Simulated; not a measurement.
# Structure search for La2HfO2

Level of theory: DFT PBE, scalar-relativistic, plane waves, PAW. Settings: cutoff 420 eV, Γ-centred meshes spaced at most about 0.3 Å⁻¹, and about 0.25 Å⁻¹ or finer for metals (2π included), Gaussian smearing. No spin polarisation.

The zero of energy is the elements' standard structures at the same level (O₂ as a molecule); no fitted shifts are applied.

All energies are static (0 K, no zero-point motion). Larger cells and other orderings weren't all tried, so the list isn't exhaustive. For metals, differences of a few meV/atom aren't resolved. Spin–orbit coupling, which can matter for Hf, is left out.

Invented guesses were relaxed alike, and ends that match in structure were merged. ΔE counts from the first row. Coordination counts O atoms around Hf and La (those within 1.25 times the shortest such distance or 1.15 times the sum of covalent radii; a plus sign parts nearer from farther groups; the shortest distance is added where it is long for a bond). The ends were matched against large subsets of the Crystallography Open Database and the Materials Project, so a missing match doesn't prove that a structure is unreported.

```csv
#,reached from,type and space group,atoms,Å³/atom,coordination,ΔE (meV/atom),gap on mesh (eV),in databases
1,Nd2CdCu2 type (Cmmm),Cmmm (No. 65),5,22.9,"La 4, Hf 2",0,0.00,no match
2,Cs2PtC2 type (P-3m1),P-3m1 (No. 164),5,25.1,"La 3, Hf 2",49,0.00,no match
3,random cell,P-6m2 (No. 187),5,25.2,"La 3, Hf 2",64,0.00,no match
4,GdSi2Os2 type (I4/mmm),I4/mmm (No. 139),5,24.5,"La 4, Hf 2",216,0.00,no match
5,MgAl2Ge2 type (P-3m1),P-3m1 (No. 164),5,24.2,"La 3+1, Hf 6 from 4.4 Å",261,0.00,no match
6,random cell,P6/mmm (No. 191),5,23.5,"La 2, Hf 6 from 3.2 Å",1135,0.00,no match
7,random cell,P6/mmm (No. 191),5,23.0,"La 6, Hf 12+12 from 5.1 Å",1137,0.00,no match
```

The lowest: Space group Cmmm (No. 65), orthorhombic, a = 3.574 Å, b = 17.776 Å, c = 3.601 Å. Around La lie 4 O at 2.54 Å and 4 Hf at 3.41 Å; Hf has 2 O at 2.13 Å and 8 La at 3.41 Å; O has 1 Hf at 2.13 Å and 4 La at 2.54 Å. Its energy over the elements is −2.04 eV/atom. A negative formation energy is needed for stability but isn't enough: competing phases decide. An observed structure of this formula, if there is one, may be missing.

```cif
data_structure
_symmetry_space_group_name_H-M 'P 1'
_symmetry_Int_Tables_number 1
_cell_length_a 9.0658
_cell_length_b 9.0658
_cell_length_c 3.6008
_cell_angle_alpha 90.000
_cell_angle_beta 90.000
_cell_angle_gamma 157.262
_cell_volume 114.39
loop_
_atom_site_label
_atom_site_type_symbol
_atom_site_fract_x
_atom_site_fract_y
_atom_site_fract_z
_atom_site_occupancy
La1 La 0.37166 0.62834 0.00000 1
La2 La 0.62834 0.37166 0.00000 1
Hf1 Hf 0.00000 0.00000 0.50000 1
O1 O 0.11962 0.88038 0.50000 1
O2 O 0.88038 0.11962 0.50000 1
```

The second: Space group P-3m1 (No. 164), trigonal, a = 3.978 Å, c = 9.157 Å. La is surrounded by 3 O at 2.39 Å and 3 Hf at 3.57 Å; around Hf lie 2 O at 2.06 Å and 6 La at 3.57 Å; around O lie 1 Hf at 2.06 Å and 3 La at 2.39 Å. Counting O atoms around Hf and La, the first has La 4, Hf 2 and the second has La 3, Hf 2. Cells relaxed within their symmetry can be saddle points. Some candidate types were left out of the draw beforehand, so a known form may be missing.
